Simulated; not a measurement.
Steps from a short run of molecular dynamics on a 2×2×2 supercell (16 atoms) of ZnS (rocksalt), relaxed with r2SCAN; forces from PBEsol, 2×2×2 mesh, Fermi-Dirac smearing of 0.026 eV, constant energy and volume (NVE), started at 300 K. Classical nuclei, no spin polarisation; a few dozen steps show the first response, not equilibrium. The structure comes from a prototype and may be hypothetical.

Cell vectors in Å:
```
0.0000 5.0620 5.0620
5.0620 0.0000 5.0620
5.0620 5.0620 0.0000
```

Q: At 4 fs positions (Å), velocities (Å/fs) and forces (eV/Å) are
```
Zn -0.0066  0.0066  0.0143   -0.0016  0.0017  0.0036    0.0340  0.0095 -0.0426
S   2.5344  2.5346  2.5176    0.0009  0.0008 -0.0034    0.0383 -0.0940 -0.0661
Zn  2.5334  2.5355 -0.0018    0.0006  0.0011 -0.0004   -0.0111 -0.0199 -0.0199
S   5.0568  5.0413  2.5250   -0.0013 -0.0051 -0.0015   -0.0433  0.1533  0.0295
Zn  2.5232  0.0033  2.5199   -0.0020  0.0008 -0.0028    0.0289 -0.0003  0.0232
S   5.0578  2.5344  5.0653   -0.0011  0.0008  0.0008    0.0010 -0.0389  0.0180
Zn  5.0659  2.5247  2.5318    0.0010 -0.0016  0.0002   -0.0008 -0.0327  0.0052
S   7.5994  5.0682  5.0558    0.0015  0.0016 -0.0015   -0.0963  0.1042  0.0343
Zn -0.0036  2.5346  2.5409   -0.0009  0.0009  0.0025   -0.0042 -0.0383 -0.0342
S   2.5310  5.0495  5.0679    0.0000 -0.0031  0.0015    0.0579  0.0341 -0.0275
Zn  2.5316  5.0581  2.5388    0.0001 -0.0010  0.0020   -0.0245  0.0409 -0.0206
S   5.0649  7.6085  5.0547    0.0007  0.0038 -0.0018    0.0183 -0.1687  0.0291
Zn  2.5298  2.5311  5.0453   -0.0003  0.0000 -0.0042    0.0111  0.0010  0.0458
S   5.0595  5.0318  7.6084   -0.0006 -0.0075  0.0038    0.0802  0.1734 -0.0635
Zn  5.0767  5.0623  5.0584    0.0037  0.0001 -0.0009   -0.0389  0.0143  0.0391
S   7.5882  7.6117  7.6026   -0.0012  0.0046  0.0024   -0.0504 -0.1379  0.0501
```
Where are the atoms one step (2 fs) later, and what forces do they feel?

A:
```
Zn -0.0099  0.0099  0.0215    0.0508  0.0141 -0.0650
S   2.5361  2.5362  2.5108    0.0606 -0.1414 -0.1054
Zn  2.5346  2.5377 -0.0027   -0.0168 -0.0272 -0.0291
S   5.0541  5.0312  2.5221   -0.0669  0.2264  0.0447
Zn  2.5192  0.0050  2.5143    0.0426  0.0014  0.0363
S   5.0556  2.5360  5.0669    0.0000 -0.0569  0.0278
Zn  5.0679  2.5216  2.5321   -0.0024 -0.0460  0.0082
S   7.6025  5.0714  5.0528   -0.1443  0.1603  0.0484
Zn -0.0054  2.5363  2.5458   -0.0058 -0.0605 -0.0521
S   2.5310  5.0433  5.0708    0.0863  0.0421 -0.0422
Zn  2.5318  5.0562  2.5427   -0.0361  0.0575 -0.0302
S   5.0663  7.6160  5.0510    0.0282 -0.2489  0.0416
Zn  2.5292  2.5311  5.0370    0.0170  0.0007  0.0655
S   5.0583  5.0170  7.6160    0.1219  0.2580 -0.0909
Zn  5.0840  5.0624  5.0567   -0.0575  0.0194  0.0570
S   7.5857  7.6208  7.6074   -0.0774 -0.1992  0.0856
```
The temperature goes from 295.4 to 290.0 K.

Q: At 8 fs positions (Å), velocities (Å/fs) and forces (eV/Å) are
```
Zn -0.0131  0.0133  0.0285   -0.0016  0.0017  0.0035    0.0672  0.0182 -0.0880
S   2.5379  2.5376  2.5039    0.0009  0.0007 -0.0035    0.0870 -0.1881 -0.1488
Zn  2.5357  2.5399 -0.0036    0.0006  0.0011 -0.0005   -0.0226 -0.0323 -0.0376
S   5.0513  5.0213  2.5192   -0.0014 -0.0048 -0.0014   -0.0927  0.2956  0.0595
Zn  2.5154  0.0067  2.5088   -0.0019  0.0008 -0.0028    0.0555  0.0039  0.0503
S   5.0535  2.5375  5.0686   -0.0011  0.0008  0.0008   -0.0019 -0.0724  0.0388
Zn  5.0698  2.5184  2.5325    0.0010 -0.0016  0.0002   -0.0052 -0.0565  0.0114
S   7.6054  5.0749  5.0497    0.0014  0.0018 -0.0015   -0.1917  0.2184  0.0602
Zn -0.0072  2.5380  2.5506   -0.0009  0.0008  0.0024   -0.0071 -0.0843 -0.0703
S   2.5312  5.0372  5.0737    0.0001 -0.0031  0.0014    0.1142  0.0424 -0.0574
Zn  2.5321  5.0543  2.5466    0.0001 -0.0009  0.0019   -0.0468  0.0709 -0.0394
S   5.0678  7.6232  5.0475    0.0008  0.0035 -0.0018    0.0383 -0.3243  0.0513
Zn  2.5286  2.5311  5.0287   -0.0003  0.0000 -0.0041    0.0234 -0.0002  0.0832
S   5.0573  5.0024  7.6235   -0.0005 -0.0072  0.0037    0.1647  0.3380 -0.1144
Zn  5.0913  5.0625  5.0549    0.0036  0.0001 -0.0009   -0.0754  0.0228  0.0735
S   7.5831  7.6296  7.6124   -0.0013  0.0044  0.0025   -0.1068 -0.2521  0.1279
```
Where are the atoms one step (2 fs) later, and what forces do they feel?

A:
```
Zn -0.0164  0.0166  0.0356    0.0830  0.0213 -0.1116
S   2.5398  2.5389  2.4968    0.1182 -0.2325 -0.1933
Zn  2.5369  2.5421 -0.0045   -0.0286 -0.0352 -0.0455
S   5.0484  5.0118  2.5163   -0.1203  0.3588  0.0733
Zn  2.5115  0.0084  2.5033    0.0674  0.0069  0.0651
S   5.0514  2.5390  5.0703   -0.0040 -0.0839  0.0513
Zn  5.0717  2.5151  2.5329   -0.0093 -0.0636  0.0148
S   7.6080  5.0786  5.0468   -0.2381  0.2753  0.0703
Zn -0.0089  2.5397  2.5554   -0.0081 -0.1092 -0.0886
S   2.5315  5.0311  5.0765    0.1415  0.0361 -0.0731
Zn  2.5323  5.0524  2.5505   -0.0567  0.0808 -0.0483
S   5.0694  7.6299  5.0439    0.0481 -0.3934  0.0577
Zn  2.5281  2.5311  5.0205    0.0302 -0.0012  0.0987
S   5.0565  4.9883  7.6308    0.2081  0.4098 -0.1332
Zn  5.0985  5.0627  5.0532   -0.0925  0.0245  0.0888
S   7.5803  7.6382  7.6175   -0.1391 -0.2945  0.1737
```
The temperature goes from 282.9 to 274.8 K.

Q: At 24 fs the positions in Å are
```
Zn  -0.037   0.040   0.082
S    2.559   2.538   2.439
Zn   2.544   2.557  -0.012
S    5.022   4.960   2.500
Zn   2.486   0.020   2.466
S    5.036   2.546   5.085
Zn   5.085   2.491   2.536
S    7.616   5.116   5.029
Zn  -0.022   2.549   2.587
S    2.540   4.989   5.092
Zn   2.533   5.041   2.576
S    5.082   7.661   5.021
Zn   2.525   2.531   4.965
S    5.060   4.907   7.677
Zn   5.147   5.064   5.043
S    7.554   7.686   7.661
```
What are the forces, and how far does the free energy (smearing included) lie above that of step 0, with the atoms on their sites?

A: 9.5 meV an atom; forces in eV/Å:
```
Zn   0.182   0.006  -0.294
S    0.283  -0.396  -0.293
Zn  -0.060  -0.038  -0.096
S   -0.258   0.565   0.148
Zn   0.140   0.007   0.165
S   -0.003  -0.075   0.109
Zn  -0.045  -0.064   0.035
S   -0.471   0.437   0.110
Zn  -0.028  -0.281  -0.214
S    0.293   0.063  -0.177
Zn  -0.123   0.107  -0.087
S    0.077  -0.705   0.108
Zn   0.072   0.013   0.168
S    0.422   0.793  -0.174
Zn  -0.214   0.015   0.173
S   -0.267  -0.446   0.320
```

Q: At 28 fs the positions in Å are
```
Zn  -0.042   0.047   0.094
S    2.568   2.533   2.419
Zn   2.546   2.561  -0.015
S    5.012   4.951   2.497
Zn   2.479   0.024   2.457
S    5.032   2.548   5.090
Zn   5.089   2.484   2.537
S    7.613   5.132   5.025
Zn  -0.025   2.550   2.595
S    2.545   4.978   5.095
Zn   2.532   5.038   2.583
S    5.087   7.662   5.016
Zn   2.524   2.531   4.950
S    5.065   4.891   7.688
Zn   5.160   5.064   5.041
S    7.544   7.696   7.677
```
What are the forces, and how far does the free energy (smearing included) lie above that of step 0, with the atoms on their sites?

A: 10.2 meV an atom; forces in eV/Å:
```
Zn   0.204  -0.008  -0.348
S    0.282  -0.422  -0.264
Zn  -0.063  -0.039  -0.109
S   -0.280   0.592   0.151
Zn   0.159  -0.003   0.192
S    0.001  -0.077   0.117
Zn  -0.057  -0.068   0.037
S   -0.493   0.423   0.100
Zn  -0.038  -0.328  -0.252
S    0.325   0.085  -0.191
Zn  -0.145   0.115  -0.093
S    0.071  -0.751   0.136
Zn   0.080   0.026   0.180
S    0.456   0.907  -0.156
Zn  -0.256   0.015   0.190
S   -0.245  -0.469   0.311
```

Q: At 44 fs positions (Å), velocities (Å/fs) and forces (eV/Å) are
```
Zn -0.0570  0.0739  0.1328   -0.0007  0.0016  0.0018    0.2407 -0.0939 -0.5309
S   2.6148  2.4949  2.3290    0.0035 -0.0034 -0.0059    0.2209 -0.3983 -0.0149
Zn  2.5518  2.5761 -0.0276    0.0003  0.0009 -0.0009   -0.0599 -0.0455 -0.0882
S   4.9587  4.9439  2.4901   -0.0040  0.0010 -0.0001   -0.2475  0.5731  0.0838
Zn  2.4568  0.0370  2.4224   -0.0012  0.0008 -0.0018    0.1834 -0.0963  0.2701
S   5.0145  2.5488  5.1176   -0.0010 -0.0001  0.0021    0.0228 -0.0837  0.2128
Zn  5.1011  2.4543  2.5421    0.0006 -0.0020  0.0003   -0.1503 -0.0689  0.0246
S   7.5809  5.2114  5.0137   -0.0030  0.0056 -0.0006   -0.2858  0.1602  0.0118
Zn -0.0417  2.5467  2.6208   -0.0011 -0.0006  0.0012   -0.0815 -0.3387 -0.3819
S   2.5826  4.9363  5.0976    0.0032 -0.0024 -0.0003    0.3353  0.0699 -0.1429
Zn  2.5262  5.0299  2.6091   -0.0006 -0.0004  0.0015   -0.2147  0.1325 -0.1080
S   5.1073  7.6334  5.0012    0.0014 -0.0035 -0.0005    0.0094 -0.6288  0.1502
Zn  2.5238  2.5329  4.8938    0.0001  0.0002 -0.0033    0.0947  0.1562  0.1904
S   5.1090  4.8750  7.7276    0.0039  0.0014  0.0023    0.4629  0.9817 -0.0242
Zn  5.2043  5.0668  5.0380    0.0023  0.0002  0.0001   -0.4770  0.0166  0.2315
S   7.4935  7.7111  7.7540   -0.0035  0.0000  0.0053   -0.0534 -0.3363  0.1157
```
Where are the atoms one step (2 fs) later, and what forces do they feel?

A:
```
Zn -0.0583  0.0770  0.1363    0.2395 -0.1054 -0.5466
S   2.6220  2.4879  2.3173    0.2066 -0.3767  0.0307
Zn  2.5524  2.5778 -0.0295   -0.0574 -0.0461 -0.0738
S   4.9506  4.9462  2.4899   -0.2264  0.5551  0.0682
Zn  2.4545  0.0385  2.4188    0.1797 -0.1159  0.2761
S   5.0124  2.5485  5.1220    0.0277 -0.0820  0.2299
Zn  5.1023  2.4504  2.5428   -0.1652 -0.0661  0.0210
S   7.5748  5.2227  5.0124   -0.2271  0.1026 -0.0014
Zn -0.0439  2.5454  2.6231   -0.0867 -0.3163 -0.3932
S   2.5891  4.9316  5.0970    0.3218  0.0578 -0.1242
Zn  2.5249  5.0292  2.6120   -0.2192  0.1344 -0.1100
S   5.1101  7.6259  5.0003   -0.0026 -0.5782  0.1383
Zn  2.5240  2.5334  4.8873    0.0948  0.1829  0.1891
S   5.1171  4.8785  7.7322    0.4468  0.9375 -0.0060
Zn  5.2088  5.0672  5.0382   -0.5115  0.0129  0.2326
S   7.4865  7.7108  7.7647   -0.0208 -0.2965  0.0691
```
The temperature goes from 254.1 to 263.5 K.

Q: At 48 fs the positions in Å are
```
Zn  -0.059   0.080   0.140
S    2.629   2.480   2.306
Zn   2.553   2.580  -0.031
S    4.942   4.949   2.490
Zn   2.452   0.040   2.415
S    5.010   2.548   5.127
Zn   5.103   2.446   2.543
S    7.568   5.234   5.011
Zn  -0.046   2.544   2.625
S    2.596   4.927   5.096
Zn   2.524   5.029   2.615
S    5.113   7.618   4.999
Zn   2.524   2.534   4.881
S    5.126   4.883   7.737
Zn   5.213   5.068   5.038
S    7.480   7.710   7.775
```
What are the forces, and how far does the free energy (smearing included) lie above that of step 0, with the atoms on their sites?

A: 3.3 meV an atom; forces in eV/Å:
```
Zn   0.237  -0.117  -0.560
S    0.191  -0.351   0.079
Zn  -0.054  -0.046  -0.056
S   -0.202   0.534   0.051
Zn   0.175  -0.137   0.281
S    0.034  -0.079   0.247
Zn  -0.180  -0.063   0.017
S   -0.163   0.040  -0.015
Zn  -0.092  -0.290  -0.403
S    0.306   0.044  -0.103
Zn  -0.222   0.136  -0.112
S   -0.016  -0.521   0.123
Zn   0.095   0.212   0.187
S    0.427   0.883   0.013
Zn  -0.547   0.008   0.233
S    0.013  -0.252   0.017
```

Time and hardware: the PBEsol dynamics run behind this (16 atoms in its input) took 68 s (wall time) on 4 threads of Arm Neoverse V1, with a peak memory of 0.96 GiB. Command: `dft run input.yaml --threads 4 --pin off --max-ram 3686MiB --backend cpu --events-out ev --progress --plain --runs-dir out`. The host was shared, and the program was a development build.
